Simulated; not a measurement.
**LuAsO₄ — 176Lu nuclear quadrupole resonance**

Cell: a structure deposited in the COD whose atoms were relaxed with PBE, the cell held.

Space group I4_1/amd:1 (No. 141); a = 6.9490, c = 6.2270 Å.

| site | Wyckoff | site symmetry | x | y | z |
| --- | --- | --- | --- | --- | --- |
| Lu | 4a | -4m2 | 0.0000 | 0.5000 | 0.2500 |
| As | 4b | -4m2 | 0.0000 | 0.0000 | 0.5000 |
| O | 16h | .m. | 0.0000 | 0.1842 | 0.3210 |

One atom of each set is listed; the run and its k-mesh use a cell of 12 atoms with edges of 5.82, 5.82, 5.82 Å.

The numbers come from a DFT calculation (r2SCAN, plane waves and PAW, scalar-relativistic, 500 eV cutoff, Γ-centred 5×5×5 k-points, Fermi–Dirac smearing 0.02 eV).

176Lu: I = 7, Q = 4970 mb (year-2017 value). Static lattice, zero field.

Q: The simulated lines lie at 3.81, 11.4, 19.1, 26.7, 34.3, 41.9, 49.6 MHz. What are |C_Q|, η and |V_zz| at Lu?

A: The lines follow from diagonalising the quadrupole Hamiltonian. Here |C_Q| = 463 MHz, η = 0.00 and |V_zz| = 3.85 × 10²¹ V/m². The calculation gives V_zz positive; the lines don't show the sign. The site has 8 O at 2.24–2.37 Å.

An axis of threefold or higher order runs through Lu, so V_zz lies along it and η is zero.

The largest force is 0.6 eV/Å, so the atoms aren't at the calculated equilibrium and relaxing them would move these values. Without spin–orbit coupling the gradients at and beside Lu can be off by some per cent, at some sites by more.

Run time: the run behind this (12 atoms in its input) took 69 s of wall time on one thread of Intel Xeon at 2.5 GHz (Skylake/Cascade Lake), with a peak memory of 0.96 GiB. Launch command: `dft run input.yaml --threads 1 --pin off --max-ram 3072MiB --backend cpu --events-out ev --progress --plain --runs-dir out`. The host was shared, so the time is rough. The program was a development build.
